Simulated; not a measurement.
A run of the program is set up as follows.

File input:

```
crystal:
  lattice:
    - [0.0, 2.7753, 2.7753]
    - [2.7753, 0.0, 2.7753]
    - [2.7753, 2.7753, 0.0]
  atoms:
    - { symbol: Ti, position: [0.5, 0.5, 0.5] }
    - { symbol: P, position: [0.25, 0.25, 0.25] }
hamiltonian:
  xc: { exchange: pbesol, correlation: pbesol, exx: { coeff: 0.25 } }
  pseudopotentials: { kind: paw }
kpoints:
  mp_grid: { grid: [4, 4, 4] }
scf:
  occupations: { method: fermi_dirac, width: 0.05 }
output:
  forces: true
  stress: true
  eigenvalues: true
```

Q: What does it give for the pressure?

A: -3.8 GPa.

Q: Estimate the band gap on the k mesh.

A: None (metal or under the smearing width).

Caveat: the k mesh is coarse (spacing up to 0.49 Å⁻¹), so the values aren't converged, least of all with exact exchange; the PAW data sets come from PBE, with cores solved anew for the run's functional, which leaves a small shift of forces and pressure; the thresholds are loose for stress.

Run time: the PBEsol0 single point behind this (2 atoms in its input) needed 14 s of wall time on one NVIDIA H100 GPU, with 2 threads of AMD EPYC 7R13 (Zen 3). The host was shared, and the program was a development build.
